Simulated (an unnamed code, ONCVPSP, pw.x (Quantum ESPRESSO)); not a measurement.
**Ta (Z = 73): does the ONCV potential hold in the solid?**

ONCVPSP 4.0.1.1 (patched build) input, shortened (lines: element, Z, core and valence counts, functional; n l f; lmax; l rc ep ncon nbas qcut; lloc lpopt rc5 dvloc0; l nproj debl; icmod fcfact rcfact), PBEsol, scalar-relativistic:

```
  Ta 73.00   10    4  -116133      upf
    1    0    2.00
    2    0    2.00
    2    1    6.00
    3    0    2.00
    3    1    6.00
    3    2   10.00
    4    0    2.00
    4    1    6.00
    4    2   10.00
    4    3   14.00
    5    0    2.00
    5    1    6.00
    5    2    3.00
    6    0    2.00
    2
    0    2.05    0.00    3    6    7.00
    1    1.45    0.00    4    7    6.70
    2    2.00    0.00    4    8    4.20
    4    1    1.35    4.00
    0    2    3.00
    1    2    3.90
    2    2    2.00
    3    6.00    1.60
```

Crystal test: fcc Ta in pw.x 7.5, no spin, 14³ k-points, Fermi–Dirac smearing 0.01 Ry, cutoffs 150/600 Ry. The reference is all-electron LAPW (unnamed code) with the same functional, mesh and smearing; V0 and B0 come from Birch–Murnaghan fits to the pressures at five volumes. Errors are pseudo minus all-electron; Δ is the rms difference of the E(V) curves that follow from these fits, minima aligned, over ±6 % about the mean V0. Mesh and smearing are coarse, so the numbers serve the comparison and aren't converged zero-temperature values; the lattice is a test structure that the element need not adopt.

All-electron: a0 = 4.177 Å (V0 = 18.22 Å³/atom), B0 = 198.7 GPa.

Task: How far does the potential miss the all-electron equation of state?

Result: mean pressure error (GPa): -2.36; a0 (Å): 4.160; a0 error (%): -0.40; B0 error (%): -0.1; Δ (meV/atom): 9.6.

```json
{"V (Å³/atom)": "17.367", "P all-electron (GPa)": "10.42", "P pseudo (GPa)": "7.60"}
{"V (Å³/atom)": "17.824", "P all-electron (GPa)": "4.57", "P pseudo (GPa)": "2.01"}
{"V (Å³/atom)": "18.281", "P all-electron (GPa)": "-0.64", "P pseudo (GPa)": "-2.97"}
{"V (Å³/atom)": "18.738", "P all-electron (GPa)": "-5.27", "P pseudo (GPa)": "-7.40"}
{"V (Å³/atom)": "19.195", "P all-electron (GPa)": "-9.40", "P pseudo (GPa)": "-11.36"}
```

Task: At the middle volume, how do free energy and pressure move when the wave cutoff is lowered (ecutrho kept at four times it)?

Result:

```json
{"cutoff (Ry)": "68", "shift of F (meV/atom)": "+151.5", "shift of P (GPa)": "-1.58"}
{"cutoff (Ry)": "90", "shift of F (meV/atom)": "+101.2", "shift of P (GPa)": "-0.20"}
{"cutoff (Ry)": "120", "shift of F (meV/atom)": "+33.4", "shift of P (GPa)": "-1.34"}
```

The run at the middle volume (104 k-points, 7 iterations) took about 38 s on one core of a shared host (Intel(R) Xeon(R) 6975P-C, 192 threads, 756 GiB, load 79).
